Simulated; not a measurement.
# Competing defect configurations in corundum Al2O3, charge −1

Calculated with an electronic-structure code (density functional theory, PAW, plane waves); no spin–orbit coupling unless a column names it. Supercell Al47O71B, charge −1, a = 9.548 Å, b = 9.548 Å, c = 13.014 Å, α = 90.00°, β = 90.00°, γ = 120.00°, the single k point (¼, ¼, ¼) without its symmetry partners. All starts hold the same atoms, so total energies compare directly. Each was relaxed with PBEsol in a fixed cell; other functionals are single points on PBEsol atoms.

Starts (places in fractions of the cell):
- start 1: B started on an Al site and an O vacancy, 7.12 Å apart on the ideal sites at (0.500, 0.500, 0.352; 0.014, 0.680, 0.917)
- start 2: B started on an Al site and an O vacancy, 1.97 Å apart on the ideal sites at (0.500, 0.500, 0.352; 0.653, 0.500, 0.250)
- start 3: B started on an Al site and an O vacancy, 1.86 Å apart on the ideal sites at (0.500, 0.500, 0.352; 0.667, 0.680, 0.417)
- start 4: B started on an Al site and an O vacancy, 3.23 Å apart on the ideal sites at (0.500, 0.500, 0.352; 0.167, 0.180, 0.417)

Task: Which start is likely to end lowest, and by about how much?

Result: PBEsol: start 2, by 0.18 eV over the next; HSE06: start 2, by 0.10 eV over the next.

```
  start  PBEsol energy above the lowest (eV)  HSE06 energy above the lowest (eV)  moment (μB; PBEsol, HSE06)    nearest atoms at the end (Å)
start 1                                 0.81                                0.76                    1.0; 1.0  O 1.53, O 1.53, O 1.53, O 2.61
start 2                                 0.00                                0.00                    1.0; 1.0  O 1.52, O 1.52, O 1.53, O 2.58
start 3                                 0.18                                0.10                    1.0; 1.0  O 1.45, O 1.47, O 2.51, O 2.64
start 4                                 0.80                                0.76                    1.0; 1.0  O 1.52, O 1.53, O 1.53, O 2.60
```

The functionals agree on the lowest. By HSE06 the Boltzmann weight of the second against the lowest is about 0.3 at 1000 K, before site counts and vibrations. By HSE06, against the pair started farthest apart (start 1), the nearest (start 3) lies 0.66 eV lower, and the lowest (start 2) binds by 0.76 eV; the far pair isn't yet free of its partner and images.

Nearest atoms count from the first placed atom, else from the first vacant site. Each end is a point of small forces, not tested as a minimum, and a lower structure may exist that no start reached.

Wall time of the runs with 119 atoms in the input: PBEsol relaxation (4 runs), 13 to 14 s each; HSE06 single point (4 runs), 43 to 45 s each. They ran on one NVIDIA GB200 GPU, with 8 threads of Arm Neoverse V2. Launch command: `dft run in.yaml --threads 8 --pin off --max-ram 118750MiB --runs-dir r --events-out ev --progress --plain --backend cuda --devices 0, --max-vram 170GiB`. The times give a sense of scale, and aren't a controlled comparison. The hosts were shared, and the program was a development build.
